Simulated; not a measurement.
**Eigenvalues along a path: InHg**

```
In Hg
1.0
     1.87489    1.08247    4.47988
    -1.87489    1.08247    4.47988
     0.00000   -2.16494    4.47988
In Hg
1 1
Direct
  0.50000 0.50000 0.50000
  0.00000 0.00000 0.00000
```

The cell comes from a relaxation on PAW files under the same functional, begun from a database entry that needn't be the ground state.

All numbers are PBE results (scalar-relativistic) from the program, with a Γ-centred 14×14×14 k mesh, Fermi–Dirac smearing of 0.05 eV, no spin polarisation. Methods: LAPW: all electrons, basis error target 0.5 meV/atom.

Spin–orbit coupling is left out, which matters for the heavy atoms. The relaxed volume lies +12 % from the database entry's, so this cell isn't the real material's; missing dispersion or a faulty entry can cause that.

Path points, in fractions of the reciprocal vectors: Γ (0.000, 0.000, 0.000), T (0.500, 0.500, 0.500), H2 (0.794, 0.206, 0.500), H0 (0.500, -0.206, 0.206), L (0.500, 0.000, 0.000), S0 (0.353, -0.353, 0.000), S2 (0.647, 0.000, 0.353), F (0.500, 0.000, 0.500). The distance column jumps between branches of the path. Levels in eV from the Fermi level; bands 16 to 31, counted from the lowest band of the run. The gap is zero, the pressure 0.00 GPa.

```
# k(1/Å) point b16 b17 b18 b19 b20 b21 b22 b23 b24 b25 b26 b27 b28 b29 b30 b31
0.000 Γ -14.60 -14.60 -14.60 -14.54 -14.54 -8.91 -7.19 -6.96 -6.96 -6.81 -6.81 -0.62 0.31 5.69 5.69 9.26
0.100 - -14.60 -14.60 -14.60 -14.54 -14.54 -8.87 -7.19 -6.96 -6.96 -6.81 -6.81 -1.41 1.17 5.72 5.72 9.21
0.200 - -14.60 -14.60 -14.60 -14.54 -14.54 -8.73 -7.20 -6.97 -6.97 -6.82 -6.82 -2.45 2.44 5.82 5.82 9.09
0.301 - -14.60 -14.59 -14.59 -14.53 -14.53 -8.51 -7.21 -6.98 -6.98 -6.83 -6.83 -3.45 3.79 5.97 5.97 8.81
0.401 - -14.59 -14.59 -14.59 -14.53 -14.53 -8.20 -7.22 -7.00 -7.00 -6.84 -6.84 -4.37 5.18 6.17 6.17 8.42
0.501 - -14.59 -14.59 -14.59 -14.53 -14.53 -7.81 -7.22 -7.02 -7.02 -6.84 -6.84 -5.21 6.40 6.40 6.57 8.06
0.601 - -14.59 -14.59 -14.58 -14.52 -14.52 -7.41 -7.15 -7.03 -7.03 -6.84 -6.84 -5.94 6.61 6.61 7.78 7.78
0.701 T -14.59 -14.59 -14.58 -14.52 -14.52 -7.31 -7.03 -7.03 -6.88 -6.85 -6.85 -6.40 6.71 6.71 7.65 7.65
0.842 - -14.59 -14.58 -14.58 -14.53 -14.52 -7.27 -7.18 -7.01 -6.96 -6.84 -6.55 -6.34 5.55 5.76 7.41 7.96
0.983 - -14.59 -14.58 -14.56 -14.54 -14.53 -7.35 -7.18 -6.99 -6.97 -6.83 -6.14 -6.13 3.98 4.20 7.31 8.10
1.124 - -14.60 -14.57 -14.56 -14.54 -14.52 -7.47 -7.09 -7.01 -6.94 -6.79 -5.75 -5.61 2.50 2.67 6.90 7.94
1.265 - -14.61 -14.57 -14.57 -14.54 -14.50 -7.54 -7.03 -7.02 -6.95 -6.74 -5.15 -4.98 1.14 1.26 6.11 7.17
1.406 - -14.62 -14.57 -14.56 -14.55 -14.49 -7.56 -7.03 -6.99 -6.96 -6.70 -4.40 -4.24 -0.05 0.05 5.20 6.16
1.547 - -14.62 -14.57 -14.57 -14.54 -14.49 -7.53 -7.04 -7.00 -6.93 -6.71 -3.61 -3.44 -1.02 -0.82 4.34 5.17
1.688 H2 -14.61 -14.57 -14.55 -14.53 -14.50 -7.47 -7.11 -6.95 -6.92 -6.76 -3.22 -2.96 -1.38 -0.95 3.60 4.28
2.207 H0 -14.61 -14.57 -14.55 -14.53 -14.50 -7.47 -7.11 -6.95 -6.92 -6.76 -3.22 -2.96 -1.38 -0.95 3.60 4.28
2.306 - -14.60 -14.58 -14.54 -14.53 -14.52 -7.40 -7.16 -6.93 -6.90 -6.82 -3.35 -3.16 -0.92 -0.41 3.17 3.72
2.404 - -14.59 -14.59 -14.54 -14.52 -14.52 -7.32 -7.21 -6.96 -6.89 -6.84 -3.61 -3.55 -0.14 0.41 2.80 3.23
2.502 - -14.59 -14.58 -14.56 -14.52 -14.51 -7.25 -7.24 -7.04 -6.93 -6.77 -3.94 -3.85 0.78 1.38 2.50 2.82
2.601 - -14.61 -14.58 -14.57 -14.51 -14.49 -7.30 -7.15 -7.13 -6.96 -6.70 -4.29 -4.03 1.78 2.21 2.48 2.51
2.699 - -14.62 -14.58 -14.56 -14.51 -14.48 -7.34 -7.20 -7.08 -6.98 -6.63 -4.56 -4.16 2.09 2.21 2.91 3.53
2.798 - -14.63 -14.59 -14.55 -14.51 -14.47 -7.37 -7.25 -7.03 -7.00 -6.58 -4.74 -4.23 1.99 2.08 3.99 4.62
2.896 L -14.63 -14.59 -14.55 -14.51 -14.47 -7.38 -7.26 -7.01 -7.00 -6.56 -4.80 -4.26 1.96 2.03 4.77 5.60
3.038 - -14.63 -14.59 -14.55 -14.51 -14.47 -7.36 -7.27 -7.03 -7.00 -6.58 -5.55 -3.38 1.40 2.80 4.75 4.76
3.180 - -14.63 -14.58 -14.55 -14.52 -14.49 -7.39 -7.30 -7.07 -6.97 -6.64 -6.29 -2.25 1.08 3.64 3.91 4.80
3.323 - -14.62 -14.57 -14.55 -14.54 -14.51 -7.76 -7.22 -7.05 -6.93 -6.72 -6.72 -1.34 1.19 2.87 4.93 4.97
3.465 - -14.61 -14.57 -14.56 -14.56 -14.53 -8.21 -7.15 -7.00 -6.91 -6.89 -6.80 -0.90 1.38 2.73 5.14 6.26
3.607 - -14.60 -14.58 -14.58 -14.55 -14.54 -8.59 -7.13 -6.99 -6.90 -6.90 -6.84 -0.75 0.93 3.82 5.39 7.64
3.749 - -14.60 -14.60 -14.59 -14.54 -14.54 -8.83 -7.17 -6.97 -6.94 -6.84 -6.82 -0.66 0.49 5.08 5.60 8.82
3.891 Γ -14.60 -14.60 -14.60 -14.54 -14.54 -8.91 -7.19 -6.96 -6.96 -6.81 -6.81 -0.62 0.31 5.69 5.69 9.26
4.060 - -14.60 -14.60 -14.59 -14.54 -14.54 -8.80 -7.16 -6.98 -6.93 -6.85 -6.82 -0.45 0.32 4.92 5.44 8.64
4.229 - -14.60 -14.59 -14.57 -14.55 -14.54 -8.47 -7.09 -7.03 -6.93 -6.86 -6.83 0.02 0.30 3.61 4.64 6.93
4.398 - -14.60 -14.58 -14.56 -14.56 -14.52 -7.97 -7.13 -7.02 -7.00 -6.89 -6.64 -0.04 0.63 2.75 3.61 5.27
4.567 - -14.60 -14.57 -14.57 -14.55 -14.50 -7.44 -7.21 -7.04 -7.02 -6.88 -6.24 -0.88 0.89 2.74 3.10 3.90
4.736 - -14.59 -14.58 -14.57 -14.54 -14.49 -7.24 -7.17 -7.09 -7.00 -6.83 -5.45 -1.86 0.24 2.56 2.84 3.64
4.905 - -14.59 -14.59 -14.55 -14.53 -14.51 -7.29 -7.20 -6.97 -6.94 -6.83 -4.33 -2.69 -0.67 1.62 1.81 4.66
5.074 S0 -14.61 -14.58 -14.55 -14.52 -14.52 -7.45 -7.10 -6.97 -6.84 -6.84 -3.33 -3.01 -1.50 0.56 1.36 6.05
5.555 S2 -14.61 -14.58 -14.55 -14.52 -14.52 -7.45 -7.10 -6.97 -6.84 -6.84 -3.33 -3.01 -1.50 0.56 1.36 6.05
5.625 - -14.61 -14.58 -14.56 -14.51 -14.51 -7.51 -7.05 -7.01 -6.83 -6.78 -3.49 -2.51 -1.80 0.18 1.30 6.70
5.696 - -14.62 -14.58 -14.57 -14.51 -14.50 -7.58 -7.06 -7.00 -6.82 -6.73 -3.63 -2.06 -2.03 -0.15 1.33 7.39
5.766 - -14.63 -14.59 -14.57 -14.51 -14.49 -7.63 -7.10 -6.95 -6.81 -6.67 -3.74 -2.29 -1.63 -0.43 1.46 8.09
5.837 - -14.64 -14.60 -14.57 -14.51 -14.48 -7.68 -7.14 -6.91 -6.81 -6.62 -3.82 -2.47 -1.32 -0.66 1.70 8.01
5.907 - -14.65 -14.61 -14.56 -14.51 -14.47 -7.71 -7.17 -6.88 -6.80 -6.59 -3.88 -2.60 -1.12 -0.83 2.01 7.29
5.977 - -14.65 -14.61 -14.56 -14.51 -14.47 -7.74 -7.18 -6.86 -6.80 -6.56 -3.91 -2.68 -1.02 -0.93 2.29 6.78
6.048 F -14.65 -14.61 -14.56 -14.51 -14.47 -7.74 -7.19 -6.85 -6.80 -6.55 -3.92 -2.71 -0.98 -0.96 2.41 6.58
```

Run time: the run behind this (2 atoms in its input) took 50 s on 2 threads of Arm Neoverse V2, with a peak memory of 1.2 GiB. The command was `dft run input.yaml --threads 2 --pin off --max-ram 5120MiB --backend cpu --events-out ev --progress --plain --runs-dir out`. The host was shared with other jobs. The program was a development build.
